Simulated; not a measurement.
Method: DFT PBE, scalar-relativistic, plane waves, PAW. All cells share a 420 eV cutoff and Γ-centred k meshes spaced about 0.3 Å⁻¹ or finer (0.25 for metals, 2π included). No spin polarisation in the final relaxations.

All energies are static (0 K, no zero-point motion). All come from trial cells, and lower structures may exist.

**Question.** Which of these relaxed structures of Mg₂GeN₃ is the lowest in energy?
A. Space group Imm2 (No. 44), orthorhombic, a = 3.029 Å, b = 9.948 Å, c = 4.991 Å. Around Mg lie 4 N at 2.07–2.11 Å; Ge has 4 N at 1.87–1.90 Å; around N on a site of symmetry m lie 1 Ge at 1.87 Å and 3 Mg at 2.07–2.10 Å; around N on a site of symmetry mm2 lie 2 Ge at 1.90 Å and 2 Mg at 2.11 Å.
B. Space group Cmc2_1 (No. 36), orthorhombic, a = 10.222 Å, b = 5.915 Å, c = 4.973 Å. Mg has 4 N at 2.08–2.17 Å; Ge is surrounded by 4 N at 1.86–1.90 Å; around N on a site of symmetry 1 lie 1 Ge at 1.86 Å and 3 Mg at 2.08–2.17 Å; around N on a site of symmetry m lie 2 Ge at 1.88–1.90 Å and 2 Mg at 2.11 Å.
C. Space group C2/m (No. 12), monoclinic, a = 5.249 Å, b = 9.113 Å, c = 5.323 Å, β = 109.3°. Mg on a site of symmetry 2/m is surrounded by 6 N at 2.13–2.26 Å; Mg on a site of symmetry 2 has 6 N at 2.16–2.26 Å; Ge is surrounded by 6 N at 2.06–2.07 Å; N on a site of symmetry 1 is surrounded by 2 Ge at 2.06 Å and 4 Mg at 2.16–2.26 Å; 2 more sites not described.
D. Space group P-3m1 (No. 164), trigonal, a = 3.003 Å, c = 7.729 Å. Mg has 6 N at 2.16–2.27 Å; around Ge lie 6 N at 2.06 Å; N on a site of symmetry 3m has 3 Ge at 2.06 Å and 3 Mg at 2.27 Å; N on a site of symmetry -3m has 6 Mg at 2.16 Å.

**Answer.** B. It has Mg and Ge ordered on wurtzite sites, space group Cmc2_1 (No. 36); the next, A, with Mg and Ge ordered on zinc blende sites, space group Imm2 (No. 44), lies 27 meV/atom higher. Counting N atoms around Ge and Mg (those within 1.25 times the shortest such distance or 1.15 times the sum of covalent radii, 1.27 where that leaves under three), the lowest and the next both have Mg 4, Ge 4.

The k mesh leaves some 4 meV/atom of noise in the energy of each metallic cell. In Imm2, P-3m1 an odd number of electrons in the primitive cell allows no gap without spin; a larger cell or a magnetic state could open one. A magnetic state wasn't ruled out in cells without spin, among them P-3m1. With atoms moved at random, Cmc2_1 and Imm2 came back. Without a clear test, and held by symmetry: C2/m and P-3m1.

Some candidate types were left out of the draw beforehand, so a known form may be missing.

Run times: 8 of the runs behind this (PBE cell relaxation; inputs of 6 to 12 atoms) needed 8.2 s to 3.1 min of wall time each (median 31 s), on one thread of Intel Xeon 6975P-C (Granite Rapids). Launch command: `dft run input.yaml --threads 1 --pin off --max-ram 2560MiB --backend cpu --events-out ev --progress --plain --runs-dir out`. The hosts were shared, and the program was a development build.
